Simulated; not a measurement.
# SbPdSe: the cost of one run

Computed with an electronic-structure code (DFT PBE, scalar-relativistic, plane waves, PAW, unless a step's input says otherwise).

1 further run of the same task is left out (set aside as unsound or not needed).

## Step 1: The system as given

Symmetry: P2_13, No. 198, cubic system. Conventional cell: a = 6.318 Å, b = 6.318 Å, c = 6.318 Å, α = 90.00°, β = 90.00°, γ = 90.00°. Around Sb (site symmetry 3) lie 1 Se at 2.64 Å and 3 Pd at 2.65 Å. Pd (site symmetry 3) has 3 Se at 2.61 Å and 3 Sb at 2.65 Å in its first shell of neighbours. Around Se (site symmetry 3) lie 3 Pd at 2.61 Å and 1 Sb at 2.64 Å.

Structure file:

```cif
data_structure
_symmetry_space_group_name_H-M 'P 1'
_symmetry_Int_Tables_number 1
_cell_length_a 6.3181
_cell_length_b 6.3181
_cell_length_c 6.3181
_cell_angle_alpha 90.000
_cell_angle_beta 90.000
_cell_angle_gamma 90.000
_cell_volume 252.21
loop_
_atom_site_label
_atom_site_type_symbol
_atom_site_fract_x
_atom_site_fract_y
_atom_site_fract_z
_atom_site_occupancy
Sb1 Sb 0.12677 0.12677 0.12677 1
Sb2 Sb 0.37323 0.87323 0.62677 1
Sb3 Sb 0.62677 0.37323 0.87323 1
Sb4 Sb 0.87323 0.62677 0.37323 1
Pd1 Pd 0.25390 0.74610 0.24610 1
Pd2 Pd 0.24610 0.25390 0.74610 1
Pd3 Pd 0.75390 0.75390 0.75390 1
Pd4 Pd 0.74610 0.24610 0.25390 1
Se1 Se 0.63232 0.86768 0.13232 1
Se2 Se 0.86768 0.13232 0.63232 1
Se3 Se 0.13232 0.63232 0.86768 1
Se4 Se 0.36768 0.36768 0.36768 1
```

(A quick probe on a coarse mesh, which set the mesh and smearing, is not shown.)

## Step 3: Coarse relaxation

Input file input.yaml:

```yaml
crystal:
  lattice:
    - [6.3181, 0.0, 0.0]
    - [0.0, 6.3181, 0.0]
    - [0.0, 0.0, 6.3181]
  atoms:
    - { symbol: Sb, position: [0.12677, 0.12677, 0.12677] }
    - { symbol: Sb, position: [0.37323, 0.87323, 0.62677] }
    - { symbol: Sb, position: [0.62677, 0.37323, 0.87323] }
    - { symbol: Sb, position: [0.87323, 0.62677, 0.37323] }
    - { symbol: Pd, position: [0.2539, 0.7461, 0.2461] }
    - { symbol: Pd, position: [0.2461, 0.2539, 0.7461] }
    - { symbol: Pd, position: [0.7539, 0.7539, 0.7539] }
    - { symbol: Pd, position: [0.7461, 0.2461, 0.2539] }
    - { symbol: Se, position: [0.63232, 0.86768, 0.13232] }
    - { symbol: Se, position: [0.86768, 0.13232, 0.63232] }
    - { symbol: Se, position: [0.13232, 0.63232, 0.86768] }
    - { symbol: Se, position: [0.36768, 0.36768, 0.36768] }
basis:
  ecutwfc: 420
kpoints:
  mp_grid: { grid: [4, 4, 4] }
hamiltonian:
  xc: pbe
scf:
  occupations: { method: gaussian, width: 0.1 }
  lower_state_search: "off"
output:
  forces: true
  stress: true
  eigenvalues: true
relax:
  adjacent_minimum: "off"
  f_tol: 0.04
  max_steps: 70
  cell: { stress_tol: 0.4 }
```

Run with:

```console
$ dft run input.yaml --threads 1 --pin off --max-ram 2560MiB --backend cpu --events-out ev --progress --plain --runs-dir out
```

Q: Estimate wall time and peak memory on 1 thread of Arm Neoverse V2, shared host.

About 3.1 min, with a peak of 0.65 GiB.
